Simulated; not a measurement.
Computed with DFT PBE, scalar-relativistic, plane waves, PAW. Settings: cutoff 420 eV, Γ-centred meshes spaced at most about 0.3 Å⁻¹ (2π included), Gaussian smearing. No spin polarisation.

All energies are static (0 K, no zero-point motion).

Compare these two cells of Rb2BrF3, each relaxed at this level.

1. Space group R-3m (No. 166), trigonal, a = 7.172 Å, c = 14.180 Å. Rb has 2 F at 2.49–2.63 Å, 3 Br at 4.14 Å, 3 Rb at 4.15 Å, 3 F at 4.53 Å and 1 Br at 4.60 Å; Br has 2 F at 1.97 Å; F on a site of symmetry 3m has 1 Br at 1.97 Å and 1 Rb at 2.63 Å; F on a site of symmetry -3m has 2 Rb at 2.49 Å.

2. Space group I-4m2 (No. 119), tetragonal, a = 5.658 Å, c = 17.285 Å. Rb has 2 F at 2.88 Å, 2 Br at 3.17 Å and 2 F at 3.17 Å; Br has 2 F at 1.98 Å and 4 Rb at 3.17 Å; F on a site of symmetry 2mm is surrounded by 1 Br at 1.98 Å and 2 Rb at 2.88 Å; F on a site of symmetry -4m2 is surrounded by 4 Rb at 3.17 Å.

Question: Which is lower in energy, and by how much?

Answer: Cell 2 is lower, by 12 meV/atom. Cell 1 has space group R-3m (No. 166), 35.1 Å³/atom and a gap of 3.57 eV on its mesh; cell 2 has space group I-4m2 (No. 119), 46.1 Å³/atom and a gap of 2.28 eV. Counting Br or F atoms around Rb (for each partner element, those within 1.25 times its shortest distance or 1.15 times the sum of covalent radii, where it is the nearest in units of that sum or under 1.3; a plus sign parts groups by distance over the sum of covalent radii), cell 1 has Rb 2+4 and cell 2 has Rb 6. Both come from invented guesses.

Weakly bound directions are ill-defined at this level, which has no dispersion term (I-4m2), and this can change margins and order among such cells. Kohn–Sham gaps at this level usually fall short of measured ones. Cells relaxed within their symmetry can be saddle points.
